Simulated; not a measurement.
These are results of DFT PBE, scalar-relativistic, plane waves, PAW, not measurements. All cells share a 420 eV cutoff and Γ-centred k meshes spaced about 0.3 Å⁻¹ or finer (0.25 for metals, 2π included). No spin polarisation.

Temperature and zero-point effects are left out.

Two forms of ScGa5 were relaxed alike.

A.

```xyz
6
Lattice="2.0580 -6.0540 0.0000 2.0580 6.0540 0.0000 0.0000 0.0000 4.3305" Properties=species:S:1:pos:R:3 pbc="T T T"
Sc    0.0000    0.0000    0.0000
Ga    2.0580    0.0000    2.1653
Ga    2.0580    2.0825    0.0000
Ga    2.0580   -3.9904    2.1653
Ga    2.0580   -2.0825    0.0000
Ga    2.0580    3.9904    2.1653
```

B.

```xyz
6
Lattice="4.0694 0.0000 0.0000 0.0000 4.0694 0.0000 0.0000 0.0000 6.7813" Properties=species:S:1:pos:R:3 pbc="T T T"
Sc    0.0000    0.0000    0.0000
Ga    2.0347    0.0000    4.6746
Ga    2.0347    0.0000    2.1066
Ga    0.0000    2.0347    4.6746
Ga    0.0000    2.0347    2.1066
Ga    2.0347    2.0347    0.0000
```

Question: Which form is favoured at zero pressure, and by what margin per atom?

Answer: B is lower, by 28 meV/atom. A has Sc and Ga ordered on fcc sites, space group Cmmm (No. 65), 18.0 Å³/atom and no gap on its mesh; B has space group P4/mmm (No. 123), 18.7 Å³/atom and no gap. Counting all near atoms (those within 1.25 times the shortest distance at each site; a plus sign parts nearer from farther groups; a slash parts the counts of unlike sites), A has Sc 12, Ga 12 and B has Sc 12, Ga 1+8/12. The lower one is the more open, so pressure narrows the difference. In A, around Sc lie 12 Ga at 2.93–2.99 Å; Ga on a site of symmetry mmm is surrounded by 8 Ga at 2.91–3.00 Å and 4 Sc at 2.99 Å; Ga on a site of symmetry m2m is surrounded by 10 Ga at 2.79–3.00 Å and 2 Sc at 2.93 Å; 1 more site not described. In B, around Sc lie 12 Ga at 2.88–2.93 Å; Ga on a site of symmetry 2mm is surrounded by 1 Ga at 2.57 Å, 6 Ga at 2.88–2.93 Å and 2 Sc at 2.93 Å; around Ga on a site of symmetry 4/mmm lie 4 Sc at 2.88 Å and 8 Ga at 2.93 Å. Both come from trial cells of a structure search.

The k mesh leaves some 4 meV/atom of noise in the energy of each metallic cell. Trial moments fell under 0.15 μB along the way in Cmmm and P4/mmm; another start might hold them. Cells relaxed within their symmetry can be saddle points.

Wall-clock times, where recorded: PBE single point (2 runs, 6 atoms), 21 to 25 s each on one thread; PBE cell relaxation (2 runs, 6 atoms), 1.8 to 7.5 min each on one thread; PBE phonon run, 7.8 min on 3 threads. They ran on Arm Neoverse V2. Launch command of the longest: `dft run input.yaml --threads 3 --pin off --max-ram 7680MiB --backend cpu --events-out ev --progress --plain --runs-dir out`. This isn't a like-for-like benchmark. The hosts were shared, so the times are rough. The program was a development build.
